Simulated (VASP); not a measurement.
# SiO2 in VASP: further runs

Runs on SiO2. Level: PBEsol. Tasks: single point.

Everything below comes from runs of VASP 6.6.1. Logs are shortened: lines on timing, memory, paths and dates and some standing lists are left out, and cuts for length are marked.

## (1) The slab as given

The cell holds a slab with vacuum, 3 atoms: a = 2.679 Å, b = 2.679 Å, c = 27.624 Å, α = 90.00°, β = 90.00°, γ = 120.00°.

The cell was built by a generator and needn't be a form met in nature.

## (2) Single point, PBEsol

Input file INCAR:

```
SYSTEM = SiO2
PREC     = Accurate       ! precision mode
ENCUT    = 520            ! plane-wave cutoff, eV
EDIFF    = 1E-6           ! SCF threshold, eV
ISMEAR   = 0              ! smearing method
SIGMA    = 0.1            ! smearing width, eV
LREAL    = .FALSE.        ! projectors in reciprocal space
LASPH    = .TRUE.         ! aspherical terms in the spheres
NELM     = 100            ! most SCF steps
ALGO     = Normal         ! electronic algorithm
ISIF     = 2              ! what is computed and relaxed
LWAVE    = .FALSE.        ! write WAVECAR
LCHARG   = .FALSE.        ! write CHGCAR
LDIPOL   = .TRUE.       
IDIPOL   = 3            
DIPOL    = 0.5 0.5 0.326
GGA      = PS             ! functional
NBANDS   = 15             ! bands
```

Input file KPOINTS:

```
regular mesh
0
G
  12 12 1
  0 0 0
```

Input file POSCAR:

```
SiO2
1.0
    2.6785336944     -0.0000003331      0.0000000000
   -1.3392665587      2.3196783908      0.0000000000
    0.0000000000      0.0000000000     27.6240575200
Si O
1 2
Direct
    0.3333333333      0.6666666667      0.3258029706
    0.6666666667      0.3333333333      0.3588350001
    0.0000000000      0.0000000000      0.2927709411
```

Potentials or basis: VASP PAW PBE potentials, release 64 (Si, O).

On the command line:

```sh
> cat potpaw_PBE.64/Si/POTCAR potpaw_PBE.64/O/POTCAR > POTCAR
> mpirun -np 1 vasp_std > vasp.out
```

OUTCAR:

```text
SYSTEM = SiO2
   PREC = Accurate
   ENCUT = 520
   EDIFF = 1E-6
   ISMEAR = 0
   LREAL = .FALSE.
   LASPH = .TRUE.
   NELM = 100
   ISIF = 2
   GGA = PS

 ion  position               nearest neighbor table
   1  0.333  0.667  0.326-   3 1.80   2 1.80   2 1.80   3 1.80   3 1.80   2 1.80
   2  0.667  0.333  0.359-   1 1.80   1 1.80   1 1.80
   3  0.000  0.000  0.293-   1 1.80   1 1.80   1 1.80

  LATTYP: Found a hexagonal cell.
 ALAT       =     2.6785336944
 C/A-ratio  =    10.3131267595

  Lattice vectors:

 A1 = (   2.6785336944,  -0.0000003331,   0.0000000000)
 A2 = (  -1.3392665587,   2.3196783908,   0.0000000000)
 A3 = (   0.0000000000,   0.0000000000,  27.6240575200)

Analysis of symmetry for initial positions (statically):
=====================================================================
 Subroutine PRICEL returns:
 Original cell was already a primitive cell.

 Routine SETGRP: Setting up the symmetry group for a
 hexagonal supercell.

 Subroutine GETGRP returns: Found 12 space group operations
 (whereof  6 operations were pure point group operations)
 out of a pool of 24 trial point group operations.

The static configuration has the point symmetry C_3v.
 The point group associated with its full space group is D_3d.

Analysis of symmetry for dynamics (positions and initial velocities):
=====================================================================
 Subroutine PRICEL returns:
 Original cell was already a primitive cell.

 Routine SETGRP: Setting up the symmetry group for a
 hexagonal supercell.

 Subroutine GETGRP returns: Found 12 space group operations
 (whereof  6 operations were pure point group operations)
 out of a pool of 24 trial point group operations.

The dynamic configuration has the point symmetry C_3v.
 The point group associated with its full space group is D_3d.

 Subroutine INISYM returns: Found 12 space group operations
 (whereof  6 operations are pure point group operations),
 and found     1 'primitive' translations

----------------------------------------------------------------------------------------

                                     Primitive cell

  volume of cell :     171.6376

  direct lattice vectors                    reciprocal lattice vectors
     2.678533694 -0.000000333  0.000000000     0.373338620  0.215547091  0.000000000
    -1.339266559  2.319678391  0.000000000     0.000000054  0.431094274  0.000000000
     0.000000000  0.000000000 27.624057520     0.000000000  0.000000000  0.036200330

  length of vectors
     2.678533694  2.678533694 27.624057520     0.431094274  0.431094274  0.036200330

  position of ions in fractional coordinates (direct lattice)
     0.333333333  0.666666667  0.325802971
     0.666666667  0.333333333  0.358835000
     0.000000000  0.000000000  0.292770941

  ion indices of the primitive-cell ions
   primitive index   ion index
                 1           1
                 2           2
                 3           3

----------------------------------------------------------------------------------------

 KPOINTS: regular mesh

Automatic generation of k-mesh.
 Grid dimensions read from file:
 generate k-points for:   12   12    1

 Generating k-lattice:

  Cartesian coordinates                     Fractional coordinates (reciprocal lattice)
     0.031111552  0.017962258  0.000000000     0.083333333  0.000000000  0.000000000
     0.000000004  0.035924523  0.000000000     0.000000000  0.083333333  0.000000000
     0.000000000  0.000000000  0.036200330     0.000000000  0.000000000  1.000000000

  Length of vectors
     0.035924523  0.035924523  0.036200330

  Shift w.r.t. Gamma in fractional coordinates (k-lattice)
     0.000000000  0.000000000  0.000000000

 Subroutine IBZKPT returns following result:
 ===========================================

 Found     19 irreducible k-points:

 Following reciprocal coordinates:
            Coordinates               Weight
  0.000000  0.000000  0.000000      1.000000
  0.083333  0.000000  0.000000      6.000000
  0.166667  0.000000  0.000000      6.000000
  0.250000 -0.000000  0.000000      6.000000
  0.333333 -0.000000  0.000000      6.000000
  0.416667  0.000000  0.000000      6.000000
[... 11 lines left out ...]
  0.333333  0.250000  0.000000     12.000000
  0.333333  0.333333  0.000000      2.000000
   k-points           NKPTS =     19   k-points in BZ     NKDIM =     19   number of bands    NBANDS=     15
   number of dos      NEDOS =    301   number of ions     NIONS =      3
   total plane-waves  NPLWV =  84000
   dimension x,y,z NGX =    20 NGY =   20 NGZ =  210
   dimension x,y,z NGXF=    40 NGYF=   40 NGZF=  420
   ions per type =               1   2
   NGX,Y,Z   is equivalent  to a cutoff of  12.41, 12.41, 12.64 a.u.
   NGXF,Y,Z  is equivalent  to a cutoff of  24.83, 24.83, 25.28 a.u.
 SYSTEM =  SiO2
   PREC   = accura    normal or accurate (medium, high low for compatibility)
   ISTART =      0    job   : 0-new  1-cont  2-samecut
   ICHARG =      2    charge: 1-file 2-atom 10-const
   ISPIN  =      1    spin polarized calculation?
   LNONCOLLINEAR =      F non collinear calculations
   LSORBIT =      F    spin-orbit coupling
   LASPH  =      T    aspherical Exc in radial PAW
   ENCUT  =  520.0 eV  38.22 Ry    6.18 a.u.   4.98  4.98 51.36*2*pi/ulx,y,z
   NELM   =    100;   NELMIN=  2; NELMDL= -5     # of ELM steps
   EDIFF  = 0.1E-05   stopping-criterion for ELM
   LREAL  =      F    real-space projection
[... 7 lines left out ...]
   TEBEG  =    0.0;   TEEND  =   0.0 temperature during run
   PSTRESS=    0.0 pullay stress
   NELECT =      16.0000    total number of electrons
   NUPDOWN=      -1.0000    fix difference up-down
   EMIN   =  10.00;   EMAX   =-10.00  energy-range for DOS
   EFERMI =   0.00;   METHOD = LEGACY
   ISMEAR =     0;   SIGMA  =   0.10  broadening in eV -4-tet -1-fermi 0-gaus
   EFERMI_NEDOS =   21; number of points for ismear=-14 and -15
   IALGO  =     38    algorithm
   IMIX   =      4    mixing-type and parameters
     AMIX     =   0.40;   BMIX     =  1.00
     AMIX_MAG =   1.60;   BMIX_MAG =  1.00
  volume/ion in A,a.u.               =      57.21       386.09
  Fermi-wavevector in a.u.,A,eV,Ry     =   0.742296  1.402737  7.496865  0.551004
  Thomas-Fermi vector in A             =   1.837141
   LORBIT       =      0    0 simple, 1 ext, 2 COOP (PROOUT), +10 PAW based schemes
   GGA     = PS    functional components
   LHFCALC =     F    Hartree Fock is set to
   AEXX    =    0.0000 exact exchange contribution
   IVDW    =     0    specifies the selected vdW correction
   LEPSILON=     F    determine dielectric tensor
   LRPA    =     F    only Hartree local field effects (RPA)
 non-spin polarized calculation
 Gauss-broadening in eV      SIGMA  =   0.10
  energy-cutoff  :      520.00
  volume of cell :      171.64
 maximum number of plane-waves:      4685
 NGX is ok and might be reduce to    20
   NGX =  9   NGY =  9   NGZ =103

 dipolmoment           0.000000      0.000000     -0.000033 electrons x Angstroem

 number of electron      15.9999999 magnetization

 dipolmoment           0.000000      0.000000      0.000002 electrons x Angstroem

 Free energy of the ion-electron system (eV)
  ---------------------------------------------------
  ext. energy  EPLUGINS =         0.00000000
  ---------------------------------------------------
  free energy    TOTEN  =       -23.97644170 eV

  energy without entropy =      -23.97644170  energy(sigma->0) =      -23.97644170

 E-fermi :  -6.4786     XC(G=0):  -2.1180

 val. band max:       -6.9069389275   @ k =   0.1667   0.1667   0.0000
 cond. band min:      -0.0827029444   @ k =   0.0000   0.0000   0.0000
 fundamental gap:      6.8242359831
 Fermi energy:        -6.4785856857

 k-point     1 :       0.0000    0.0000    0.0000
  band No.  band energies     occupation
      1     -28.0767      2.00000
      2     -24.1817      2.00000
      3     -11.4361      2.00000
      4      -8.8830      2.00000
      5      -8.8830      2.00000
      6      -7.7708      2.00000
      7      -7.7708      2.00000
      8      -7.5240      2.00000
      9      -0.0827      0.00000
     10       1.5801      0.00000
     11       1.9715      0.00000
     12       2.0439      0.00000
     13       2.3276      0.00000
     14       2.5987      0.00000
     15       3.2271      0.00000

 k-point     2 :       0.0833    0.0000    0.0000
  band No.  band energies     occupation
      1     -27.9526      2.00000
      2     -24.1305      2.00000
      3     -11.3809      2.00000
      4      -9.6011      2.00000
      5      -9.0649      2.00000
      6      -8.1718      2.00000
      7      -7.7558      2.00000
      8      -7.2487      2.00000
      9       0.3515      0.00000
     10       1.8801      0.00000
     11       2.2223      0.00000
     12       2.2392      0.00000
     13       2.5166      0.00000
     14       2.7923      0.00000
     15       3.4059      0.00000

 k-point     3 :       0.1667    0.0000    0.0000
  band No.  band energies     occupation
      1     -27.5892      2.00000
      2     -23.9962      2.00000
      3     -11.3451      2.00000
      4     -10.9379      2.00000
      5      -9.4779      2.00000
      6      -9.0205      2.00000
      7      -7.7855      2.00000
      8      -6.9927      2.00000
      9       1.2969      0.00000
     10       2.4385      0.00000
     11       2.7534      0.00000
     12       2.9516      0.00000
     13       3.1053      0.00000
     14       3.3876      0.00000
     15       3.9229      0.00000

 k-point     4 :       0.2500   -0.0000    0.0000
  band No.  band energies     occupation
      1     -27.0172      2.00000
      2     -23.8411      2.00000
      3     -12.5505      2.00000
      4     -11.4666      2.00000
      5      -9.9375      2.00000
      6      -9.5413      2.00000
      7      -7.9009      2.00000
      8      -6.9672      2.00000
      9       2.0393      0.00000
     10       2.8051      0.00000
     11       3.4768      0.00000
     12       3.8686      0.00000
     13       4.0794      0.00000
     14       4.3366      0.00000
     15       4.8536      0.00000
[... 217 lines left out ...]
 k-point    17 :       0.2500    0.2500    0.0000
  band No.  band energies     occupation
      1     -25.3635      2.00000
      2     -23.8338      2.00000
      3     -14.1606      2.00000
      4     -13.1114      2.00000
      5     -11.6028      2.00000
      6      -9.9728      2.00000
      7      -8.2326      2.00000
      8      -7.1034      2.00000
      9       3.4460      0.00000
     10       5.5328      0.00000
     11       5.9702      0.00000
     12       6.9041      0.00000
     13       7.1714      0.00000
     14       7.1954      0.00000
     15       7.3936      0.00000

 k-point    18 :       0.3333    0.2500    0.0000
  band No.  band energies     occupation
      1     -24.7927      2.00000
      2     -24.0591      2.00000
      3     -14.6324      2.00000
      4     -12.8127      2.00000
      5     -12.2206      2.00000
      6     -10.4562      2.00000
      7      -7.8435      2.00000
      8      -7.3117      2.00000
      9       3.6066      0.00000
     10       6.0641      0.00000
     11       6.8782      0.00000
     12       7.1841      0.00000
     13       7.7993      0.00000
     14       8.0723      0.00000
     15       8.8708      0.00000

 k-point    19 :       0.3333    0.3333    0.0000
  band No.  band energies     occupation
      1     -24.3580      2.00000
      2     -24.3580      2.00000
      3     -14.6983      2.00000
      4     -12.5502      2.00000
      5     -12.5502      2.00000
      6     -10.9174      2.00000
      7      -7.5239      2.00000
      8      -7.5239      2.00000
      9       3.9164      0.00000
     10       7.1328      0.00000
     11       7.1632      0.00000
     12       7.1632      0.00000
     13       7.3171      0.00000
     14       8.7669      0.00000
     15       8.7670      0.00000

------------------------ aborting loop because EDIFF is reached ----------------------------------------

 vacuum level on the upper side and lower side of the slab       (xc-potential included)        -0.008        -0.008

  FORCE on cell =-STRESS in cart. coord.  units (eV):
  Direction    XX          YY          ZZ          XY          YZ          ZX
  --------------------------------------------------------------------------------------
  -------------------------------------------------------------------------------------
  Total        0.2401854      0.2401854      0.0078605      0.0000000     -0.0000000      0.0000000
  in kB        2.2420477      2.2420477      0.0733748      0.0000000     -0.0000000      0.0000000
  external PRESSURE =       1.5191567 kB  Pullay stress =       0.0000000 kB

 VOLUME and BASIS-vectors are now :
 -----------------------------------------------------------------------------
  energy-cutoff  :      520.00
  volume of cell :      171.64
      direct lattice vectors                 reciprocal lattice vectors
     2.678533694 -0.000000333  0.000000000     0.373338620  0.215547091  0.000000000
    -1.339266559  2.319678391  0.000000000     0.000000054  0.431094274  0.000000000
     0.000000000  0.000000000 27.624057520     0.000000000  0.000000000  0.036200330

 POSITION                                       TOTAL-FORCE (eV/Angst)
 -----------------------------------------------------------------------------------
      0.00000      1.54645      9.00000         0.000000     -0.000000      0.000000
      1.33927      0.77323      9.91248        -0.000000     -0.000000      0.034595
      0.00000      0.00000      8.08752         0.000000      0.000000     -0.034595
 -----------------------------------------------------------------------------------
    total drift:                                0.000001     -0.000000     -0.000089

  FREE ENERGIE OF THE ION-ELECTRON SYSTEM (eV)
  ---------------------------------------------------
  free  energy   TOTEN  =       -23.9764417004 eV

  energy  without entropy=      -23.9764417004  energy(sigma->0) =      -23.97644170

 vacuum level on the upper side and lower side of the slab         2.121         2.121
```

It took 75 s on 1 thread of Intel Xeon Platinum 8259CL at 2.50GHz (Skylake/Cascade Lake), shared host; peak memory 0.28 GiB.

Results:

- Free energy: -23.9764 eV
- Largest force: 0.035 eV/Å
- Band gap on the k mesh: 6.82 eV, indirect (least direct gap 7.44 eV)

Forces in eV/Å, atoms in the order of the input:
```
Si   0.000  0.000  0.000
O    0.000  0.000  0.035
O    0.000  0.000 -0.035
```

Caveat: the PAW data sets were made with another functional, which shifts forces and pressure a little.

[end of part 1 of 2]
